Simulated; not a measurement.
Computed with DFT PBE, scalar-relativistic, plane waves, PAW. Cutoff 420 eV, Γ-centred meshes of about 0.25 Å⁻¹ or finer for metals and 0.3 Å⁻¹ for insulators (2π included), Gaussian smearing. No spin polarisation.

These relaxed cells of ZnCd3Se2S2 both derive from the zinc-blende structure, more or less distorted, and differ in how Zn and Cd are arranged and how Se and S are arranged on its sites.

Cell 1.

```cif
data_structure
_symmetry_space_group_name_H-M 'P-4m2'
_symmetry_Int_Tables_number 115
_cell_length_a 4.1934
_cell_length_b 4.1934
_cell_length_c 11.9462
_cell_angle_alpha 90.000
_cell_angle_beta 90.000
_cell_angle_gamma 90.000
_cell_volume 210.07
loop_
_atom_site_label
_atom_site_type_symbol
_atom_site_symmetry_multiplicity
_atom_site_Wyckoff_symbol
_atom_site_fract_x
_atom_site_fract_y
_atom_site_fract_z
_atom_site_occupancy
Zn1 Zn 1 a 0.00000 0.00000 0.00000 1
Cd1 Cd 2 f 0.50000 0.50000 0.74829 1
Cd2 Cd 1 d 0.00000 0.00000 0.50000 1
Se1 Se 2 g 0.00000 0.50000 0.11441 1
S1 S 2 g 0.00000 0.50000 0.62407 1
```

Cell 2.

```cif
data_structure
_symmetry_space_group_name_H-M 'Fmm2'
_symmetry_Int_Tables_number 42
_cell_length_a 8.3766
_cell_length_b 8.4331
_cell_length_c 11.8600
_cell_angle_alpha 90.000
_cell_angle_beta 90.000
_cell_angle_gamma 90.000
_cell_volume 837.79
loop_
_atom_site_label
_atom_site_type_symbol
_atom_site_symmetry_multiplicity
_atom_site_Wyckoff_symbol
_atom_site_fract_x
_atom_site_fract_y
_atom_site_fract_z
_atom_site_occupancy
Zn1 Zn 4 a 0.00000 0.00000 0.99208 1
Cd1 Cd 8 b 0.25000 0.25000 0.75643 1
Cd2 Cd 4 a 0.50000 0.00000 0.99630 1
Se1 Se 8 c 0.00000 0.26463 0.61858 1
S1 S 8 d 0.23615 0.00000 0.88080 1
```

Question: Which of the two orders is favoured, and by what margin per atom?

Answer: Cell 2 (Fmm2) is lower; cell 1 (P-4m2) lies 6 meV/atom higher. Cell 2, 26.2 Å³/atom, gap 0.81 eV on its mesh: Zn has 2 S at 2.38 Å and 2 Se at 2.49 Å; Cd on a site of symmetry 2 has 2 S at 2.58 Å and 2 Se at 2.66 Å; Se has 1 Zn at 2.49 Å and 3 Cd at 2.66 Å; around S lie 1 Zn at 2.38 Å and 3 Cd at 2.58–2.60 Å; 1 more site not described. Cell 1, 26.3 Å³/atom, gap 0.81 eV on its mesh: around Zn lie 4 Se at 2.50 Å; Cd on a site of symmetry 2mm is surrounded by 2 S at 2.57 Å and 2 Se at 2.66 Å; Se has 2 Zn at 2.50 Å and 2 Cd at 2.66 Å; around S lie 4 Cd at 2.57 Å; 1 more site not described. Another cell of the search lies lower still, by 7 meV/atom.

Kohn–Sham gaps at this level usually fall short of measured ones. With atoms moved at random, cell 2 came back. Cell 1 had no clear such test and can be a saddle point. Other orderings may lie lower.

Cost: 3 of the runs behind this (PBE cell relaxation; inputs of 8 to 16 atoms) took 72 s to 6.1 min of wall time each, on one thread of Intel Xeon 6975P-C (Granite Rapids). Launch command: `dft run input.yaml --threads 1 --pin off --max-ram 2560MiB --backend cpu --events-out ev --progress --plain --runs-dir out`. The hosts were shared, so the times are rough. The program was a development build.
